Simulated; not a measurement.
A generator proposed this cell of Cr₂Si₆Mo.

```
Cr Si Mo
1.0
     2.36578   -4.09764    0.00000
     2.36578    4.09764    0.00000
     0.00000    0.00000    6.83452
Cr Si Mo
2 6 1
Direct
  0.00000 0.50000 0.33333
  0.50000 0.00000 0.66667
  0.83384 0.66767 0.66667
  0.16616 0.83384 0.00000
  0.66767 0.83384 0.33333
  0.16616 0.33233 0.66667
  0.83384 0.16616 0.00000
  0.33233 0.16616 0.33333
  0.50000 0.50000 0.00000
```

Method: DFT PBE, scalar-relativistic, plane waves, PAW. Settings: cutoff 420 eV, Γ-centred mesh 6×6×4 on the computed 9-atom cell, Gaussian smearing of 0.10 eV; collinear spin from starting moments 3.0 3.0 0.0 0.0 0.0 0.0 0.0 0.0 0.0 μB.

Energies over the elements count from the elements' standard structures at the same level, with no fitted energy shifts.

Problem. Estimate its pressure, forces and energy as it stands.

Solution. The pressure is -22.2 GPa (the mean over three directions, positive in compression), the largest force is 0.39 eV/Å, and the energy is −0.19 eV/atom against the elements. The shortest distance is 2.65 Å.

Problem. Is it a good guess?

Solution. A fair one: relaxing gains about 0.19 eV/atom in 8 ionic steps and ends at −0.373 eV/atom on the finer mesh. The symmetry stays C222 (No. 21). The volume per atom shrinks by 15.1 %, from 14.7 to 12.5 Å³. The shortest distance goes from 2.65 Å (Si–Si) to 2.46 Å (Si–Si). Conventional cell: a = 4.505 Å, b = 7.755 Å, c = 6.442 Å. Cr is surrounded by 10 Si at 2.46–2.61 Å, 2 Cr at 3.10 Å and 2 Mo at 3.11 Å; Si on a site of symmetry 1 is surrounded by 5 Si at 2.46–2.65 Å, 4 Cr at 2.46–2.61 Å, 1 Mo at 2.55 Å and 4 Si at 3.03–3.13 Å; Mo is surrounded by 10 Si at 2.55–2.60 Å and 4 Cr at 3.11 Å; 1 more site not described.

The last run used a 10×10×6 mesh (in the run's order of axes) for its 9-atom cell and Gaussian smearing of 0.01 eV. Trial moments died out on the coarse mesh, so the last step has no spin; another magnetic start might hold. The relaxation can't lower the symmetry of the start, and the grade says only how near the guess is to its own end. A later test with randomly moved atoms came back to the same energy, though modes that don't fit the test's cell weren't probed.

Wall times with 9 atoms in the input, where recorded: PBE single point, 29 s; PBE cell relaxation (2 runs), 48 s to 1.7 min each. They ran on 4 threads of Intel Xeon at 2.7 GHz. Launch command: `dft run input.yaml --threads 4 --pin off --max-ram 8192MiB --backend cpu --events-out ev --progress --plain --runs-dir out`. Each time covers all that its run computed. The hosts were shared, and the program was a development build.
